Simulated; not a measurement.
Here is an unrelaxed guess for Sc3AlN4.

```cif
data_structure
_symmetry_space_group_name_H-M 'Cmmm'
_symmetry_Int_Tables_number 65
_cell_length_a 6.8193
_cell_length_b 9.6440
_cell_length_c 3.4097
_cell_angle_alpha 90.000
_cell_angle_beta 90.000
_cell_angle_gamma 90.000
_cell_volume 224.24
loop_
_atom_site_label
_atom_site_type_symbol
_atom_site_symmetry_multiplicity
_atom_site_Wyckoff_symbol
_atom_site_fract_x
_atom_site_fract_y
_atom_site_fract_z
_atom_site_occupancy
Sc1 Sc 4 e 0.25000 0.25000 0.00000 1
Sc2 Sc 2 c 0.50000 0.00000 0.50000 1
Al1 Al 2 d 0.00000 0.00000 0.50000 1
N1 N 4 g 0.75000 0.00000 0.00000 1
N2 N 4 j 0.50000 0.75000 0.50000 1
```

All numbers below come from DFT PBE, scalar-relativistic, plane waves, PAW. Cutoff 420 eV; k points 4×4×6 on the computed 8-atom cell (Γ-centred); Gaussian smearing, width 0.10 eV; no spin polarisation.

Energies over the elements count from the elements' standard structures at the same level (N₂ as a molecule), with no fitted energy shifts.

Question: What does a single point on this coarse mesh give?

Answer: The pressure is -30.8 GPa (the mean over three directions, positive in compression), the largest force is 0.43 eV/Å, and the energy is −1.24 eV/atom against the elements. The shortest distance is 2.41 Å.

Question: Is it a good guess?

Answer: A rough one: relaxing gains about 0.40 eV/atom in 13 ionic steps and ends at −1.636 eV/atom on the finer mesh. The symmetry stays Cmmm (No. 65). The volume per atom shrinks by 23.0 %, from 14.0 to 10.8 Å³. The shortest distance goes from 2.41 Å (Al–N and Sc–N) to 2.15 Å (Al–N). Conventional cell: a = 6.225 Å, b = 8.878 Å, c = 3.123 Å. Sc on a site of symmetry 2/m is surrounded by 6 N at 2.20–2.22 Å, 8 Sc at 3.11–3.13 Å and 4 Al at 3.13 Å; Al has 6 N at 2.15–2.19 Å, 10 Sc at 3.11–3.13 Å and 2 Al at 3.12 Å; N on a site of symmetry 2mm has 2 Al at 2.15 Å and 4 Sc at 2.22–2.26 Å; 2 more sites not described.

The last run used an 8×8×12 mesh (in the run's order of axes) for its 8-atom cell and Gaussian smearing of 0.02 eV. The relaxation can't lower the symmetry of the start, and the grade says only how near the guess is to its own end. Symmetry constrained the relaxation, so the result can be a saddle point.

Wall time of the runs with 8 atoms in the input, where recorded: PBE single point, 3.4 s; PBE cell relaxation (2 runs), 33 to 52 s each. They ran on one thread of Intel Xeon 6975P-C (Granite Rapids). Launch command: `dft run input.yaml --threads 1 --pin off --max-ram 2560MiB --backend cpu --events-out ev --progress --plain --runs-dir out`. This isn't a like-for-like benchmark. The hosts were shared, and the program was a development build.
